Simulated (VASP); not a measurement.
ZrP, 2 atoms in the cell. The typed cell holds 2 atoms: a = 3.904 Å, b = 3.904 Å, c = 3.290 Å, α = 90.00°, β = 90.00°, γ = 118.62°. The cell was built by a generator and needn't be a form met in nature. The cell isn't the ideal one: atoms moved at random, drawn with an rms of 0.05 Å.

```yaml
Program: VASP 6.6.1
Task: electron localisation function
Functional: PBE
Dispersion: rVV10
Potentials_or_basis: VASP PAW PBE potentials, release 64 (Zr_sv, P)
Cutoff: 500 eV
k_mesh: 8 × 8 × 8
Occupations: fermi-dirac, width 0.05 eV
Spin: no spin polarisation
Further_INCAR_settings: ALGO = Fast; EDIFF = 1e-06
```

Potentials or basis: VASP PAW PBE potentials, release 64 (Zr_sv, P).

Command:

```console
$ cat potpaw_PBE.64/Zr_sv/POTCAR potpaw_PBE.64/P/POTCAR > POTCAR
$ mpirun -np 1 vasp_std > vasp.out
```

Hardware: 1 thread of Intel(R) Xeon(R) Platinum 8488C (Sapphire Rapids), on a shared host.

Problem. How long does it take, and how much memory?

Solution. Wall time 3.5 min on 1 thread of Intel(R) Xeon(R) Platinum 8488C (Sapphire Rapids), on a shared host, peak memory 0.34 GiB. Counts: scf iterations 40, k points 260.
